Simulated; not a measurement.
H4C: before and after

Computed with an electronic-structure code, DFT PBE, scalar-relativistic, plane waves, PAW. All cells share a 420 eV cutoff and Γ-centred k meshes spaced at most 0.3 Å⁻¹ (0.19 for metals, 2π included).

The start was the ScAg4 type (I4/m, No. 87), relaxed within its symmetry, which ended in I4/mmm (No. 139). A cell of 5 atoms (1 times the primitive one) was then disturbed at random, relaxed without symmetry and relaxed once more on a fine mesh. For metals, differences of a few meV/atom aren't resolved. Weakly bound directions are ill-defined at this level, which has no dispersion term.

Before:

Space group I4/mmm (No. 139). a = 5.597 Å, b = 5.597 Å, c = 2.413 Å, α = 90.00°, β = 90.00°, γ = 90.00°
```csv
atom,site,symmetry,x,y,z
H,8h,m.2m,0.3885,0.6115,0.0000
C,2a,4/mmm,0.0000,0.0000,0.0000
```

After:

Space group C2 (No. 5). a = 7.059 Å, b = 5.510 Å, c = 4.321 Å, α = 90.00°, β = 126.86°, γ = 90.00°
```
atom site symmetry x y z
   H    4c         1  0.8873  0.1156  0.5350
   H    4c         1  0.1111  0.8861  0.7565
   C    2b         2  0.0000  0.0009  0.5000
```

Problem. Is this a distortion of the same structure or a reconstruction, and what lowers the energy?

Solution. A reconstruction, from I4/mmm (No. 139) to C2 (No. 5). C–H bonds form, at 1.10 Å; the metal becomes a semiconductor on the mesh (7.57 eV).

Problem. What does it gain?

Solution. 1600 meV/atom, with the volume going from 7.56 to 13.45 Å³/atom. Against the elements the energy goes from 1.34 to -0.26 eV/atom.

Cost: 4 runs of about 13 core-minutes in all, on Arm Neoverse V2 (shared hosts).